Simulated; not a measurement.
**Screening candidate structures of SrFe₂O₄**

Level of theory: DFT PBE, scalar-relativistic, plane waves, PAW. The screen uses 420 eV, coarse Γ-centred meshes (up to 0.6 Å⁻¹ on the start cell), Gaussian smearing of 0.15 eV, tolerances of 0.08 eV/Å and 0.8 GPa and 16 steps at most, with the symmetry of each start kept. Magnetic atoms start with parallel moments. Energies are free energies per atom, good to about 0.1 eV/atom between metallic cells, end volumes are rough, and groups of ends are read at 0.1 Å.

The candidates are structure types from databases with the species swapped, cells proposed by chemical analogy and random cells on Wyckoff sites, with guessed sizes. Not shown: 1 further candidate, unfinished, in doubt or set aside.

```tsv
#	made from	sites	V start (Å³/atom)
1	proposed by analogy (Cmcm)	Sr 4c; Fe 8f; O 8f, 4c, 4b	12.1
2	random sites (P4/mmm)	Sr 1c; Fe 1d, 1a; O 4n	15.4
3	random sites (F-43m)	Sr 4c; Fe 4a, 4b; O 16e	13.4
4	proposed by analogy (R-3m)	Sr 3a; Fe 6c; O 6c, 6c	12.2
5	random sites (P6/mmm)	Sr 1b; Fe 2d; O 4h	12.4
6	ZnGa2S4 cell (P-42m)	Sr 1a; Fe 2f; O 4n	12.6
7	Cu2WS4 cell (P-42m)	Sr 1a; Fe 2e; O 4n	14.9
8	proposed by analogy (Fd-3m)	Sr 8a; Fe 16d; O 32e	12.1
9	Li2MnF4 cell (I4/mmm)	Sr 2a; Fe 4d; O 4e, 4c	12.4
10	random sites (P4/mmm)	Sr 1a; Fe 1b, 1c; O 4i	12.8
11	random sites (P4/mmm)	Sr 1c; Fe 1b, 1d; O 2f, 2e	12.4
12	BaNi2P4 cell (I4/mmm)	Sr 2a; Fe 4d; O 8j	11.4
13	random sites (P4/mmm)	Sr 1a; Fe 1b, 1d; O 4l	14.3
14	random sites (P6/mmm)	Sr 1a; Fe 2c; O 4h	14.5
15	proposed by analogy (P6_322)	Sr 2b; Fe 4f; O 2c, 6g	14.4
```

Question: Which candidates end lowest after the short relaxation, and how do the others rank?

Answer: The lowest end has space group R-3m (No. 166) and 13.6 Å³/atom; only candidate 4 reaches it. The lowest start before relaxing, candidate 1, ends close behind. 4 other ends lie within 0.1 eV/atom of it, so the top isn't resolved yet.

```csv
#,E start (eV/atom),E end (eV/atom),end group,V end (Å³/atom),finished,same end as
4,0.27,0.00,R-3m,13.6,yes,-
1,0.12,0.01,Cmcm,11.5,yes,-
15,0.22,0.03,P6_322,15.5,yes,-
6,0.85,0.07,P-42m,16.5,yes,-
8,0.15,0.10,Fd-3m,13.2,yes,-
12,0.97,0.31,I4/mmm,14.8,yes,-
9,0.78,0.60,I4/mmm,12.5,yes,-
7,2.06,0.94,P-42m,19.1,yes,-
10,2.13,1.03,P4/mmm,12.0,yes,-
5,2.03,1.06,P6/mmm,22.9,yes,-
14,2.32,1.06,P6/mmm,21.6,stopped early,5
11,1.41,1.08,P4/mmm,17.2,yes,-
3,1.16,1.09,F-43m,15.8,yes,-
2,3.96,2.33,P4/mmm,31.1,stopped early,-
13,4.78,2.33,P4/mmm,31.6,yes,-
```

Energies count from the lowest end; groups are read at 0.1 Å. Cells stopped early, at the step cap or the time limit, are upper bounds. Ends are matched loosely, so a merged end can be a slightly distorted copy, and ends listed apart can be strained forms of one structure.

No Hubbard U is applied to the 3d shell of Fe. Other magnetic orders may lie lower. The runs shown took about 17 CPU minutes on Intel(R) Xeon(R) 6975P-C (Granite Rapids), a shared host. Some types were kept out of the candidates beforehand, so the set may lack a known form.
